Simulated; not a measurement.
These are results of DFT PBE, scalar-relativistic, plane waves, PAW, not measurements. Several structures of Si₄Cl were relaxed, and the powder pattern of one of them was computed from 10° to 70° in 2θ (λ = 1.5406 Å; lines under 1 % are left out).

Cu Kα1 powder pattern (kinematic, no thermal factors).
2θ (°) (relative intensity): 11.88 (90), 23.90 (24), 24.64 (80), 27.43 (43), 34.59 (11), 36.19 (3), 43.37 (83), 44.27 (100), 45.13 (16), 48.92 (5), 50.12 (16), 50.52 (9), 52.09 (6), 56.62 (3), 57.73 (3), 62.34 (2), 63.71 (32), 67.42 (10), 68.73 (7)

Task: Which structure gives it?
A.

```
Si Cl
1.0
     3.74788   -4.89066    0.00000
     3.74788    4.89066    0.00000
     0.00000    0.00000    3.31190
Si Cl
4 1
Direct
  0.32089 0.32089 0.00000
  0.36402 0.63598 0.50000
  0.63598 0.36402 0.50000
  0.67911 0.67911 0.00000
  0.00000 0.00000 0.00000
```

B.

```
Si Cl
1.0
     4.16906    0.00000    0.00000
    -2.08453    3.61051    0.00000
     0.00000    0.00000    7.44075
Si Cl
4 1
Direct
  0.33333 0.66667 0.00000
  0.66667 0.33333 0.00000
  0.00000 0.00000 0.82441
  0.00000 0.00000 0.17559
  0.00000 0.00000 0.50000
```

C.

```
Si Cl
1.0
    -2.35531    2.35531    5.15605
     2.35531   -2.35531    5.15605
     2.35531    2.35531   -5.15605
Si Cl
4 1
Cartesian
  0.0000 0.0000 3.8793
  0.0000 0.0000 6.4328
  0.0000 2.3553 0.0000
  2.3553 0.0000 0.0000
  0.0000 0.0000 0.0000
```

Result: B. Its strongest line, at 2θ = 44.27°, has d = λ/(2 sin θ) = 2.044 Å and is the (1 0 3) reflection of the conventional P6/mmm cell with a = 4.169 Å, c = 7.441 Å. The others have their strongest lines at 18.1° (A); 17.2° (C).

The cells needn't be stable.
